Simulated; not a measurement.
**17O NMR of the central transition in WO3 under strain**

Cell: a Materials Project structure (computed, not necessarily an observed phase), relaxed with PBE at fixed cell and then changed (z stretched by 4 %).

```
W O
1.0
     5.23658    0.00000    0.00000
     0.00000    5.23658    0.00000
     0.00000    0.00000    8.21512
W O
4 12
Direct
  0.00000 0.50000 0.21609
  0.00000 0.50000 0.71609
  0.50000 0.00000 0.28391
  0.50000 0.00000 0.78391
  0.29825 0.29825 0.75000
  0.79825 0.79825 0.25000
  0.29825 0.70175 0.25000
  0.20175 0.20175 0.25000
  0.79825 0.20175 0.75000
  0.70175 0.70175 0.75000
  0.20175 0.79825 0.75000
  0.70175 0.29825 0.25000
  0.00000 0.50000 0.99378
  0.50000 0.00000 0.50622
  0.00000 0.50000 0.49378
  0.50000 0.00000 0.00622
```

Atoms are numbered from 1 in the order listed; like atoms form one site, named after its first atom.

Computed with an electronic-structure code: DFT, PBE, plane waves and PAW (field gradients read without the response of the frozen cores, which leaves them typically 4 to 6 % off), scalar-relativistic, 420 eV cutoff, Γ-centred 4×4×3 k-points, Fermi–Dirac smearing 0.02 eV.

17O has I = 5/2 and Q = -25.58 mb (Pyykkö 2018); at 11.7 T its Larmor frequency is ν₀ = 67.6 MHz. Only the quadrupole interaction is simulated: positions count from each site's isotropic chemical shift, and J coupling is left out, as are shift anisotropy and dipolar coupling, which fast spinning averages.

Simulated pattern of one O site (fast magic-angle spinning, Gaussian broadening 0.08 kHz):

| offset (kHz) | height |
| --- | --- |
| -2.046 | 0 |
| -1.994 | 1 |
| -1.942 | 5 |
| -1.890 | 8 |
| -1.838 | 8 |
| -1.785 | 8 |
| -1.733 | 9 |
| -1.681 | 9 |
| -1.629 | 9 |
| -1.577 | 9 |
| -1.524 | 9 |
| -1.472 | 11 |
| -1.420 | 19 |
| -1.368 | 34 |
| -1.316 | 41 |
| -1.264 | 45 |
| -1.211 | 53 |
| -1.159 | 69 |
| -1.107 | 93 |
| -1.055 | 86 |
| -1.003 | 72 |
| -0.950 | 65 |
| -0.898 | 62 |
| -0.846 | 61 |
| -0.794 | 61 |
| -0.742 | 61 |
| -0.690 | 63 |
| -0.637 | 67 |
| -0.585 | 73 |
| -0.533 | 85 |
| -0.481 | 100 |
| -0.429 | 90 |
| -0.376 | 74 |
| -0.324 | 65 |
| -0.272 | 59 |
| -0.220 | 54 |
| -0.168 | 44 |
| -0.116 | 18 |
| -0.063 | 2 |
| -0.011 | 0 |

Q: Which |C_Q| and η does the pattern imply?

A: The pattern spans 1.82 kHz before broadening and its centre of gravity is at -0.792 kHz, which fixes P_Q; the places of the horns and steps fix η. That gives P_Q = 2.99 MHz, |C_Q| = 2.94 MHz and η = 0.31, the values that the calculation gives site O5 (2 W at 1.91 Å, angle 158°). The other sites have |C_Q| = 2.11 MHz. The sign of C_Q can't be read from the pattern.

Without spin–orbit coupling the gradients at and beside W can be off by some per cent, at some sites by more. At this changed cell the PBE pressure is -5 GPa. The atoms aren't relaxed in the changed cell (largest force 2.2 eV/Å).

Run time: the run behind this (16 atoms in its input) took 8.9 s on one thread of AMD EPYC 9R14 (Zen 4), with a peak memory of 0.57 GiB. Launch command: `dft run input.yaml --threads 1 --pin off --max-ram 3072MiB --backend cpu --events-out ev --progress --plain --runs-dir out`. The host was shared, so the time is rough. The program was a development build.
